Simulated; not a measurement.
BaZrO3 on the sites of NaNbO3 (No. 148): a relaxation of cell and atoms in a plane-wave code (r2SCAN+rVV10). It starts from the PBEsol minimum.

```yaml
crystal:
  lattice:
    - [2.8661661387, 1.6547817917, 5.6194739491]
    - [-2.8661661387, 1.6547817917, 5.6194739491]
    - [0.0, -3.3095635834, 5.6194739491]
  atoms:
    - { symbol: Ba, position: [0.6294560158, 0.6294560158, 0.6294560158] }
    - { symbol: Ba, position: [0.3705439842, 0.3705439842, 0.3705439842] }
    - { symbol: Zr, position: [0.8430569584, 0.8430569584, 0.8430569584] }
    - { symbol: Zr, position: [0.1569430416, 0.1569430416, 0.1569430416] }
    - { symbol: O, position: [0.0048583565, 0.8391029335, 0.4405732391] }
    - { symbol: O, position: [0.8391029335, 0.4405732391, 0.0048583565] }
    - { symbol: O, position: [0.4405732391, 0.0048583565, 0.8391029335] }
    - { symbol: O, position: [0.9951416435, 0.1608970665, 0.5594267609] }
    - { symbol: O, position: [0.1608970665, 0.5594267609, 0.9951416435] }
    - { symbol: O, position: [0.5594267609, 0.9951416435, 0.1608970665] }
kpoints:
  mp_grid: { grid: [6, 6, 6] }
hamiltonian:
  xc: r2scan
  dispersion: rvv10
scf:
  occupations: { method: fermi_dirac, width: 0.03 }
relax:
  f_tol: 0.01
  cell: {}
  max_steps: 120
output:
  write_density: true
  write_potential: true
  elf: true
  volumetric_format: npy
```

The trajectory has 7 recorded frames, each with positions in Å and forces in eV/Å. The last, and any step after a large change of cell, is solved on a basis re-selected at its cell; pressure is positive in compression.

Step 1: energy 0.0 meV/atom from step 1, largest force component 0.050 eV/Å, pressure +1.56 GPa
```xyz
10
Lattice="2.8662 1.6548 5.6195 -2.8662 1.6548 5.6195 0.0000 -3.3096 5.6195" Properties=species:S:1:pos:R:3:forces:R:3 pbc="T T T"
Ba    0.0000    0.0000   10.6116    0.0000    0.0000   -0.0347
Ba    0.0000    0.0000    6.2468    0.0000    0.0000    0.0347
Zr    0.0000    0.0000   14.2126    0.0000    0.0000    0.0419
Zr    0.0000    0.0000    2.6458    0.0000    0.0000   -0.0419
O    -2.3911   -0.0615    7.2184   -0.0393    0.0319   -0.0038
O     1.1423    2.1015    7.2184    0.0473    0.0181   -0.0038
O     1.2488   -2.0400    7.2184   -0.0080   -0.0500   -0.0038
O     2.3911    0.0615    9.6400    0.0393   -0.0319    0.0038
O    -1.1423   -2.1015    9.6400   -0.0473   -0.0181    0.0038
O    -1.2488    2.0400    9.6400    0.0080    0.0500    0.0038
```

Step 2 (rejected): energy +3.4 meV/atom from step 1, largest force component 0.242 eV/Å, pressure -1.85 GPa
```xyz
10
Lattice="2.8952 1.6715 5.7013 -2.8952 1.6715 5.7013 0.0000 -3.3431 5.7013" Properties=species:S:1:pos:R:3:forces:R:3 pbc="T T T"
Ba    0.0000    0.0000   10.7394    0.0000    0.0000    0.1159
Ba    0.0000    0.0000    6.3645    0.0000    0.0000   -0.1159
Zr    0.0000    0.0000   14.4150    0.0000    0.0000   -0.0514
Zr    0.0000    0.0000    2.6889    0.0000    0.0000    0.0514
O    -2.4292   -0.0563    7.3485    0.1292   -0.0546   -0.2424
O     1.1658    2.1319    7.3485   -0.1119   -0.0845   -0.2424
O     1.2633   -2.0756    7.3485   -0.0173    0.1392   -0.2424
O     2.4292    0.0563    9.7555   -0.1292    0.0546    0.2424
O    -1.1658   -2.1319    9.7555    0.1119    0.0845    0.2424
O    -1.2633    2.0756    9.7555    0.0173   -0.1392    0.2424
```

Step 3: energy -1.0 meV/atom from step 1, largest force component 0.024 eV/Å, pressure -0.05 GPa
```xyz
10
Lattice="2.8767 1.6608 5.6523 -2.8767 1.6608 5.6523 0.0000 -3.3217 5.6523" Properties=species:S:1:pos:R:3:forces:R:3 pbc="T T T"
Ba    0.0000    0.0000   10.6662    0.0000    0.0000    0.0244
Ba    0.0000    0.0000    6.2908    0.0000    0.0000   -0.0244
Zr    0.0000    0.0000   14.2933    0.0000    0.0000    0.0153
Zr    0.0000    0.0000    2.6636    0.0000    0.0000   -0.0153
O    -2.4052   -0.0587    7.2650   -0.0050    0.0007   -0.0026
O     1.1518    2.1123    7.2650    0.0031    0.0040   -0.0026
O     1.2534   -2.0536    7.2650    0.0019   -0.0047   -0.0026
O     2.4052    0.0587    9.6919    0.0050   -0.0007    0.0026
O    -1.1518   -2.1123    9.6919   -0.0031   -0.0040    0.0026
O    -1.2534    2.0536    9.6919   -0.0019    0.0047    0.0026
```

Step 4: energy -1.0 meV/atom from step 1, largest force component 0.019 eV/Å, pressure 0.00 GPa
```xyz
10
Lattice="2.8769 1.6609 5.6480 -2.8769 1.6609 5.6480 0.0000 -3.3219 5.6480" Properties=species:S:1:pos:R:3:forces:R:3 pbc="T T T"
Ba    0.0000    0.0000   10.6603    0.0000    0.0000    0.0081
Ba    0.0000    0.0000    6.2838    0.0000    0.0000   -0.0081
Zr    0.0000    0.0000   14.2831    0.0000    0.0000    0.0186
Zr    0.0000    0.0000    2.6610    0.0000    0.0000   -0.0186
O    -2.4052   -0.0587    7.2590   -0.0057    0.0003   -0.0034
O     1.1517    2.1123    7.2590    0.0031    0.0048   -0.0034
O     1.2535   -2.0536    7.2590    0.0026   -0.0051   -0.0034
O     2.4052    0.0587    9.6851    0.0057   -0.0003    0.0034
O    -1.1517   -2.1123    9.6851   -0.0031   -0.0048    0.0034
O    -1.2535    2.0536    9.6851   -0.0026    0.0051    0.0034
```

Step 5: energy -1.0 meV/atom from step 1, largest force component 0.011 eV/Å, pressure +0.03 GPa
```xyz
10
Lattice="2.8767 1.6609 5.6461 -2.8767 1.6609 5.6461 0.0000 -3.3217 5.6461" Properties=species:S:1:pos:R:3:forces:R:3 pbc="T T T"
Ba    0.0000    0.0000   10.6576    0.0000    0.0000    0.0016
Ba    0.0000    0.0000    6.2806    0.0000    0.0000   -0.0016
Zr    0.0000    0.0000   14.2800    0.0000    0.0000    0.0093
Zr    0.0000    0.0000    2.6582    0.0000    0.0000   -0.0093
O    -2.4061   -0.0597    7.2556   -0.0048    0.0101    0.0015
O     1.1514    2.1136    7.2556    0.0112   -0.0009    0.0015
O     1.2548   -2.0539    7.2556   -0.0064   -0.0093    0.0015
O     2.4061    0.0597    9.6826    0.0048   -0.0101   -0.0015
O    -1.1514   -2.1136    9.6826   -0.0112    0.0009   -0.0015
O    -1.2548    2.0539    9.6826    0.0064    0.0093   -0.0015
```

Step 6: energy -1.0 meV/atom from step 1, largest force component 0.003 eV/Å, pressure +0.02 GPa
```xyz
10
Lattice="2.8768 1.6609 5.6445 -2.8768 1.6609 5.6445 0.0000 -3.3219 5.6445" Properties=species:S:1:pos:R:3:forces:R:3 pbc="T T T"
Ba    0.0000    0.0000   10.6542    0.0000    0.0000    0.0020
Ba    0.0000    0.0000    6.2794    0.0000    0.0000   -0.0020
Zr    0.0000    0.0000   14.2765    0.0000    0.0000    0.0030
Zr    0.0000    0.0000    2.6571    0.0000    0.0000   -0.0030
O    -2.4088   -0.0588    7.2525    0.0023   -0.0022    0.0004
O     1.1534    2.1155    7.2525   -0.0031   -0.0009    0.0004
O     1.2553   -2.0567    7.2525    0.0008    0.0031    0.0004
O     2.4088    0.0588    9.6811   -0.0023    0.0022   -0.0004
O    -1.1534   -2.1155    9.6811    0.0031    0.0009   -0.0004
O    -1.2553    2.0567    9.6811   -0.0008   -0.0031   -0.0004
```

Step 7: energy -1.1 meV/atom from step 1, largest force component 0.003 eV/Å, pressure +0.02 GPa
```xyz
10
Lattice="2.8768 1.6609 5.6445 -2.8768 1.6609 5.6445 0.0000 -3.3219 5.6445" Properties=species:S:1:pos:R:3:forces:R:3 pbc="T T T"
Ba    0.0000    0.0000   10.6542    0.0000    0.0000    0.0020
Ba    0.0000    0.0000    6.2794    0.0000    0.0000   -0.0020
Zr    0.0000    0.0000   14.2765    0.0000    0.0000    0.0030
Zr    0.0000    0.0000    2.6571    0.0000    0.0000   -0.0030
O    -2.4088   -0.0588    7.2525    0.0024   -0.0023    0.0004
O     1.1534    2.1155    7.2525   -0.0031   -0.0009    0.0004
O     1.2553   -2.0567    7.2525    0.0008    0.0032    0.0004
O     2.4088    0.0588    9.6811   -0.0024    0.0023   -0.0004
O    -1.1534   -2.1155    9.6811    0.0031    0.0009   -0.0004
O    -1.2553    2.0567    9.6811   -0.0008   -0.0032   -0.0004
```

In 6 steps the volume changed by +1.2 %; between the first SCF and the last, each on a basis chosen for its cell, the energy fell by 1.1 meV an atom. Final cell: it is trigonal, R-3 (No. 148); conventional cell a = 5.754 Å, c = 16.934 Å, 16.18 Å³ an atom. Ba is surrounded by 6 O at 2.60–2.80 Å; Zr is surrounded by 6 O at 2.07–2.17 Å; O is surrounded by 2 Zr at 2.07–2.17 Å and 2 Ba at 2.60–2.80 Å.

Run as `dft run input.yaml --threads 4 --pin off --max-ram 4608MiB --backend cpu --events-out ev --progress --plain --runs-dir out`. It took 2.6 min on 4 threads of AMD EPYC (Zen 3), with other jobs on the host, load about 0.9 per core; peak host memory 1.5 GiB.

Note: simulated data, non-magnetic, for a generated structure that need not be the stable one.
